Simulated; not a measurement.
Theory: DFT PBE, scalar-relativistic, plane waves, PAW. Cutoff 420 eV, Γ-centred meshes of about 0.25 Å⁻¹ or finer for metals and 0.3 Å⁻¹ for insulators (2π included), Gaussian smearing. These runs have no spin polarisation.

Temperature and zero-point effects are left out.

Two forms of ScTi2O2 were relaxed alike.

A.

```
Sc Ti O
1.0
     1.52405    0.87991    7.40941
    -1.52405    0.87991    7.40941
     0.00000   -1.75982    7.40941
Sc Ti O
1 2 2
Direct
  0.00000 0.00000 0.00000
  0.78251 0.78251 0.78251
  0.21749 0.21749 0.21749
  0.39171 0.39171 0.39171
  0.60829 0.60829 0.60829
```

B.

```
Sc Ti O
1.0
     3.02448    0.00000    0.00000
    -1.51224    2.61927    0.00000
     0.00000    0.00000    7.54918
Sc Ti O
1 2 2
Direct
  0.00000 0.00000 0.00000
  0.33333 0.66667 0.34618
  0.66667 0.33333 0.65382
  0.33333 0.66667 0.83113
  0.66667 0.33333 0.16887
```

Task: Which would you expect to be lower, and how large is the difference?

Result: A is lower, by 54 meV/atom. A has space group R-3m (No. 166), 11.9 Å³/atom and no gap on its mesh; B has space group P-3m1 (No. 164), 12.0 Å³/atom and no gap. In A, Sc has 6 O at 2.19 Å, 6 Sc at 3.05 Å and 6 Ti at 3.12 Å; Ti has 3 O at 2.17 Å, 3 Ti at 2.86 Å, 6 Ti at 3.05 Å and 3 Sc at 3.12 Å; O has 3 Ti at 2.17 Å and 3 Sc at 2.19 Å. In B, around Sc lie 6 O at 2.16 Å, 6 Sc at 3.02 Å and 6 Ti at 3.14 Å; around Ti lie 3 O at 2.20 Å, 9 Ti at 2.91–3.02 Å and 3 Sc at 3.14 Å; around O lie 3 Sc at 2.16 Å and 3 Ti at 2.20 Å. Both come from trial cells of a structure search.

In R-3m, P-3m1 an odd number of electrons in the primitive cell allows no gap without spin; a larger cell or a magnetic state could open one. Trial moments fell under 0.15 μB along the way in R-3m and P-3m1; another start might hold them. With atoms moved at random, B (by 54 meV/atom) fell into a lower structure and A came back.

Wall-clock times, where recorded: PBE cell relaxation (4 runs, 5 atoms), 11 to 37 s each on one thread; PBE phonon run, 4.7 min on 3 threads. They ran on AMD EPYC 9R45 (Zen 5). Launch command of the longest: `dft run input.yaml --threads 3 --pin off --max-ram 7680MiB --backend cpu --events-out ev --progress --plain --runs-dir out`. This isn't a like-for-like benchmark. The hosts were shared, so the times are rough. The program was a development build.
